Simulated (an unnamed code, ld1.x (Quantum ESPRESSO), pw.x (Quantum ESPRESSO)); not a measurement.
## pw.x on sc Au: one setting changed

Potential: PAW, ld1.x (Quantum ESPRESSO) 7.5, PBE; core [Kr] 4d10 4f14, reference 5s2 5p6 5d10 6s1 6p0; waves: 5s (bound): rcut 1.45, rcutus 1.80 bohr; 6s (bound): rcut 1.45, rcutus 1.80 bohr; 5p (bound): rcut 1.45, rcutus 1.90 bohr; 6p (bound, empty): rcut 1.45, rcutus 1.90 bohr; 5d (bound): rcut 1.45, rcutus 2.00 bohr; 5d channel at 0.3 Ry: rcut 1.45, rcutus 2.00 bohr; local part: all-electron potential smoothed inside 1.85 bohr (lloc = -2); core correction: Bessel-smoothed model core, default radius (core density twice the valence density); augmentation: BESSEL, radius 1.50 bohr.

The reference run (k-mesh 12³, cutoffs 75/600 Ry, Fermi–Dirac 0.01 Ry, mixing_beta 0.4, conv_thr 1e-9, no spin) gives -0.88 GPa at 20.793 Å³/atom, where all-electron LAPW gives -0.30 GPa. This run, with its own iteration cap, changes occupations to fixed, a wrong or extreme entry chosen on purpose.

```
&control
  calculation='scf', prefix='x', pseudo_dir='./', outdir='./tmp', tstress=.true., disk_io='none'
/
&system
  ibrav=0, nat=1, ntyp=1, ecutwfc=75, ecutrho=600, nbnd=18,
  occupations='fixed'
/
&electrons
  conv_thr=1e-09, mixing_beta=0.4, electron_maxstep=70
/
ATOMIC_SPECIES
Au 1.0 Au.UPF
CELL_PARAMETERS angstrom
  2.74982919 0.00000000 0.00000000
  0.00000000 2.74982919 0.00000000
  0.00000000 0.00000000 2.74982919
ATOMIC_POSITIONS crystal
Au 0.0000 0.0000 0.0000
K_POINTS automatic
12 12 12 0 0 0
```

```bash
pw.x < Au.scf.in > Au.scf.out
```

Problem. How does the run end?

Solution. It stops with "electrons: charge is wrong: smearing is needed".

```
Message from routine setup:
     the system is metallic, specify occupations
     Message from routine setup:
     using ibrav=0 with symmetry is DISCOURAGED, use correct ibrav instead
     lattice parameter (alat)  =       5.1964  a.u.
     unit-cell volume          =     140.3181 (a.u.)^3
     number of electrons       =        19.00
     number of Kohn-Sham states=           18
     kinetic-energy cutoff     =      75.0000  Ry
     charge density cutoff     =     600.0000  Ry
     scf convergence threshold =      1.0E-09
     Exchange-correlation= SLA  PW   PBX  PBC
     number of k points=    84
     iteration #  1     ecut=    75.00 Ry     beta= 0.40
     Error in routine electrons (1):
     charge is wrong: smearing is needed
```

The run took about 5.3 s on one core of a shared host (Neoverse-V2, 96 threads, 742 GiB, load 81).
